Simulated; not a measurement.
# What DFT gives for ZnS

```xyz
4
Lattice="1.8091 3.1334 0.0000 -1.8091 3.1334 0.0000 0.0000 0.0000 5.2691" Properties=species:S:1:pos:R:3 pbc="T T T"
Zn    0.0000    0.0000    0.0000
Zn    0.0000    0.0000    2.6346
S    -0.0002    2.0891    1.3173
S    -0.0002    4.1778    3.9518
```

Method: PBE, no spin polarisation; PAW, plane waves to 420 eV, 8×8×5 Γ-centred mesh, gaussian occupations (width 0.0206 eV), atoms fixed.

What is the character of the valence top and the conduction bottom?

Within 0.7 eV of the edges, the states project mainly on S p (89 %) below the gap and on Zn s (79 %) above it.

What does the stress say?

The pressure is 14.2 GPa (compression positive), so with the atoms held at these fractions the cell would first expand. The principal stresses 9.7, 9.7, 23.1 GPa differ, so its shape would change too.

What do density and ELF say about some of the short contacts?

Zn–S at 2.47 Å: least valence density 0.36 e/Å³ and ELF 0.25 there. Zn–Zn at 2.63 Å: least valence density 0.21 e/Å³ and ELF 0.18 there. These are pseudo-fields; inside the PAW spheres they differ from the all-electron ones.

What is the formation energy?

-0.36 eV an atom against the elements' usual phases (free molecules for gases, crystals otherwise, with no correction for O₂ or N₂), so it is bound against them; other compounds may still compete. Relaxing would lower it.

What is the band gap?

The gap is 0.77 eV, indirect (the least direct gap found is 1.71 eV). A semilocal functional usually gives too small a gap.

Origin: a known structure type with other elements, at an estimated volume, so it need not be a known compound. Caveats: the mesh misses a band edge that the path finds.

Timing: the run behind this (4 atoms in its input) took 30 s (wall time) on one thread (processor not recorded). The program was a development build.
